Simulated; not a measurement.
An ordered 4-atom cell of SrHfN2 on the rocksalt lattice (R-3m), relaxed with r2SCAN. Space group R-3m (No. 166), trigonal; a = 3.341 Å, c = 17.711 Å in the conventional setting, 14.27 Å³ an atom. Around Sr lie 6 N at 2.63 Å; around Hf lie 6 N at 2.26 Å; around N lie 3 Hf at 2.26 Å and 3 Sr at 2.63 Å.

The axes x, y and z are those of this cell:
```
CELL_PARAMETERS angstrom
1.67060 0.96452 5.90375
-1.67060 0.96452 5.90375
0.00000 -1.92904 5.90375
ATOMIC_POSITIONS crystal
Sr 0.00000 0.00000 0.00000
Hf 0.50000 0.50000 0.50000
N 0.23280 0.23280 0.23280
N 0.76720 0.76720 0.76720
```

Unstrained: r2SCAN gives an indirect gap of 0.632 eV, from Γ to F; the least direct gap is 1.232 eV at F. With HSE06 the valence top lies at Γ and the conduction bottom at F, 1.187 eV higher; the smallest vertical gap, at F, is 1.850 eV. Meshes: r2SCAN 8×8×8, HSE06 6×6×6. Strains are changes of length per length. After each strain the atoms were relaxed again with r2SCAN within the symmetry that the strain leaves, so tilts or polar shifts that break it weren't tested; points keep the names that they have in the unstrained zone. Spin-unpolarised throughout. Whether this structure exists isn't addressed.

Task: Apply epitaxial +1.0 % in the xy plane, free normal strain -0.39 %. How far does the gap move, against the unstrained cell?

Result: r2SCAN: the gap goes from 0.632 to 0.695 eV (+0.063 eV); with r2SCAN the top three valence levels at Γ, grouped 2+1 from the top over 198 meV, become 2+1 over 142 meV. HSE06: the gap goes from 1.187 to 1.250 eV (+0.063 eV). The r2SCAN energy rises by 3.4 meV an atom.

Task: Apply isotropic +4.0 % on every length. How far does the gap move, against the unstrained cell?

Result: r2SCAN: the gap goes from 0.632 to 0.792 eV (+0.160 eV); with r2SCAN the top three valence levels at Γ, grouped 2+1 from the top over 198 meV, become 2+1 over 239 meV. HSE06: the gap goes from 1.187 to 1.339 eV (+0.152 eV). The r2SCAN energy rises by 94.5 meV an atom.

Task: Apply epitaxial +0.5 % in the xy plane, free normal strain -0.20 %. How far does the gap move, against the unstrained cell?

Result: r2SCAN: the gap goes from 0.632 to 0.665 eV (+0.033 eV); with r2SCAN the top three valence levels at Γ, grouped 2+1 from the top over 198 meV, become 2+1 over 169 meV. HSE06: the gap goes from 1.187 to 1.220 eV (+0.033 eV). The r2SCAN energy rises by 0.9 meV an atom.

Task: Estimate what isotropic -4.0 % on every length does to the gap.

Result: r2SCAN: the gap goes from 0.632 to 0.381 eV (-0.251 eV); with r2SCAN the top three valence levels at Γ, grouped 2+1 from the top over 198 meV, become 2+1 over 142 meV. HSE06: the gap goes from 1.187 to 0.931 eV (-0.256 eV). The r2SCAN energy rises by 122.8 meV an atom.

No spin-orbit coupling is included; it can move band edges with weight on the heavy atoms by tenths of an eV.

The splittings at Γ are without spin-orbit coupling, which regroups them where it is of like size or larger.

Wall-clock times with 4 atoms in the input: r2SCAN single point (5 runs), 15 to 22 s each; HSE06 single point (5 runs), 5.5 to 6.2 min each. They ran on 2 threads (processor not recorded). Launch command: `dft run input.yaml --threads 2 --pin off --max-ram 2211MiB --backend cpu --events-out ev --progress --plain --runs-dir out`. The times give a sense of scale, and aren't a controlled comparison. The program was a development build.
